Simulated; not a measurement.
## Formation energy of LuC₂ (CaC2-type structure)

Computed with an electronic-structure code (plane waves, PAW, 420 eV cutoff): PBE, scalar-relativistic, no spin polarisation, 14×14×14 k-mesh, Gaussian smearing of 0.05 eV. The datasets are the program's generated set soft_2.

The cell was built from a prototype; the rare earths' dicarbides are known in this structure.

The structure is tetragonal, space group I4/mmm (No. 139). Conventional cell: a = 3.570 Å, b = 3.570 Å, c = 6.045 Å, α = 90.00°, β = 90.00°, γ = 90.00°. Around Lu (site symmetry 4/mmm) lie 10 C at 2.37 to 2.61 Å. Around C (site symmetry 4mm) lie 1 C at 1.31 Å. (Shells end 15 % past the nearest neighbour.)

The elements were computed in their standard states with the same datasets, cutoff and functional. Absolute energies hang on the potentials; compare differences alone.

Energy of the relaxed cell (3 atoms, smearing extrapolated to zero): -15234.751 eV. Elements, in eV/atom: Lu -14732.426, C -250.944.

What is the formation energy?

[-15234.751 − (1 × -14732.426 + 2 × -250.944)] / 3 = -0.15 eV/atom, or -14 kJ per mole of atoms.

The value is for 0 K, without zero-point energy. A negative value shows stability against the elements alone, not against other compounds or structures.

With 33 valence electrons in the calculation's cell and no magnetic order, the bands, two electrons each, can't all be full or empty: band theory demands a metal. (Only strong correlation, outside this picture, could make a Mott insulator of it.)

Scalar-relativistic only: spin–orbit splittings of the heavy atoms' levels are missing. Spin polarisation wasn't tried.

Time and hardware: the PBE single point behind this (3 atoms in its input) needed 37 s (wall time) on 2 threads of Arm Neoverse V2, with a peak memory of 0.68 GiB. Command: `dft run input.yaml --threads 2 --pin off --max-ram 2662MiB --backend cpu --events-out ev --progress --plain --runs-dir out`. The host was shared, and the program was a development build.
